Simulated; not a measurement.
Two free-standing sheets computed with a PAW code: MgI2 (2H monolayer, relaxed with r2SCAN, a = 4.086 Å); Sb (buckled honeycomb monolayer, relaxed with r2SCAN, a = 4.105 Å). Levels count from the vacuum; they are Kohn-Sham or hybrid levels of free sheets, without interface dipoles, strain from stacking or quasiparticle shifts. No magnetic order and no zero-point or thermal terms; whether a cell exists isn't addressed.

| level | MgI2 valence top (eV) | MgI2 conduction bottom (eV) | Sb valence top (eV) | Sb conduction bottom (eV) |
| --- | --- | --- | --- | --- |
| PBE | -6.12 | -3.14 | -4.91 | -3.57 |
| r2SCAN | -6.45 | -2.89 | -5.15 | -3.55 |
| HSE06 | -6.75 | -2.88 | -5.28 | -3.43 |
| HSE06+SOC | -6.34 | -2.86 | -4.97 | -3.43 |
| PBE0 | -7.11 | -2.53 | -5.59 | -3.13 |

(1) Work out the band offsets of the pair with HSE06+SOC.

(2) Which type of alignment is that, and where do carriers collect?

(3) What is the lattice mismatch?

(4) Do the edges of Sb straddle the water redox levels at pH 0, −4.44 and −5.67 eV?

Results:

(1) Valence offset: -4.97 − (-6.34) = 1.37 eV, with Sb on top. Conduction offset: |-2.86 − (-3.43)| = 0.57 eV, with Sb lower.

(2) Type I: both edges of Sb lie inside the gap of MgI2, so electrons and holes collect in Sb. All levels in the table give this type.

(3) (4.105 − 4.086)/4.086 = +0.5 %, small enough for a commensurate stack with little strain.

(4) The conduction bottom, -3.43 eV, lies 1.01 eV above H⁺/H₂, and the valence top, -4.97 eV, 0.70 eV above O₂/H₂O: no.

Only the levels marked +SOC include spin-orbit coupling.

Where an edge lies off the special points, it is a point of the mesh or the k point where a search put PBE's edge or least direct gap, reused for the other functionals, whose own edges may lie a little apart; PBE's own value is read along its path and can be a few hundredths of an eV high.

The meshes of the hybrids are coarse, so their gaps aren't converged to the digits shown.

Run times: 14 timed runs behind this (inputs of 2 to 3 atoms) took 6.5 s to 2.2 min of wall time each (median 27 s), on 2 threads of AMD EPYC 7R13 (Zen 3), plus one NVIDIA H100 GPU for 10 of the runs. Among them: PBE band structure (2 runs), 6.5 to 12 s each on 2 threads; r2SCAN single point (2 runs), 14 to 22 s each on 2 threads; r2SCAN relaxation (2 runs), 12 to 33 s each on one NVIDIA H100 GPU, with 2 threads; HSE06 single point (2 runs), 44 s each on one NVIDIA H100 GPU, with 2 threads. The times give a sense of scale, and aren't a controlled comparison. The hosts were shared, so the times are rough. The program was a development build.
